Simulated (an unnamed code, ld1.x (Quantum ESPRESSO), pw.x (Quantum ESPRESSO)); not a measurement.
# Equation-of-state test of one ultrasoft potential (sulfur (S))

```
Element                 : S
Generator               : ld1.x (Quantum ESPRESSO) 7.5
Type                    : ultrasoft
Functional              : PBEsol
Relativity              : scalar-relativistic
Frozen core             : [Ne]
Valence charge          : 6
Reference configuration : 3s2 3p4
Partial waves           : 3s (bound): rcut 1.08, rcutus 1.20 bohr; 3s channel at -0.55 Ry: rcut 1.08, rcutus 1.20 bohr; 3p (bound): rcut 1.24, rcutus 1.36 bohr; 3p channel at 1.35 Ry: rcut 1.24, rcutus 1.36 bohr; 3d channel at 0.05 Ry: rcut 1.16, rcutus 1.50 bohr
Local potential         : all-electron potential smoothed inside 0.92 bohr (lloc = -2)
Core correction         : Bessel-smoothed model core inside 1.35 bohr
Augmentation charge     : built from norm-conserving waves at rcut, not smoothed further
```

Atomic tests: cutoffs needed: 30 Ry and 50 Ry (the cutoffs (Ry, on a coarse ladder) from which the occupation-weighted sum of valence levels, in a spherical-Bessel basis at the reference potential, stays within 10 and 1 mRy of its value at 400 Ry); ghost test: ghost state, extra bound levels that the all-electron valence spectrum of the same l lacks: s at -108.5 eV; a true bound ghost makes a file unfit for plane-wave use (spherical-Bessel basis up to 400 Ry, 20 bohr box); largest excitation error: +84 meV (all-electron minus pseudo) for 3s2 3p0, out of 7 test configurations.

Crystal test: bcc S in pw.x 7.5, no spin, 15³ k-points, Fermi–Dirac smearing 0.01 Ry, cutoffs 60/600 Ry. The reference is all-electron LAPW (unnamed code) with the same functional, mesh and smearing; V0 and B0 come from Birch–Murnaghan fits to the pressures at five volumes. Errors are pseudo minus all-electron; Δ is the rms difference of the E(V) curves that follow from these fits, minima aligned, over ±6 % about the mean V0. Mesh and smearing are coarse, so the numbers serve the comparison and aren't converged zero-temperature values; the lattice is a test structure that the element need not adopt.

All-electron: a0 = 3.102 Å (V0 = 14.93 Å³/atom), B0 = 97.2 GPa.

Task: How far does the potential miss the all-electron equation of state?

Result: mean pressure error (GPa): -23.54. The pressure does not cross zero within the volumes sampled, so no fit is given. This is a poor potential for the solid. The pseudo pressure rises with volume over part of the range, a mechanical instability. Note: ghost state, extra bound levels that the all-electron valence spectrum of the same l lacks: s at -108.5 eV. A true bound ghost makes a file unfit for plane-wave use.

```csv
V (Å³/atom),P all-electron (GPa),P pseudo (GPa)
14.098,6.27,-17.04
14.469,3.25,-8.62
14.840,0.59,-20.91
15.211,-1.75,-34.23
15.582,-3.81,-32.34
```

Task: At the middle volume, how do free energy and pressure move when the wave cutoff is lowered (ecutrho held at 600 Ry)?

Result:

```
cutoff (Ry)  shift of F (meV/atom)  shift of P (GPa)
         27               +55940.6          -1431.76
         36               +12891.4           -654.73
         48                 +493.8            -59.36
```

The run at the middle volume (120 k-points, 66 iterations) took about 57 s on one core of a shared host (Neoverse-V2, 96 threads, 742 GiB, load 21).
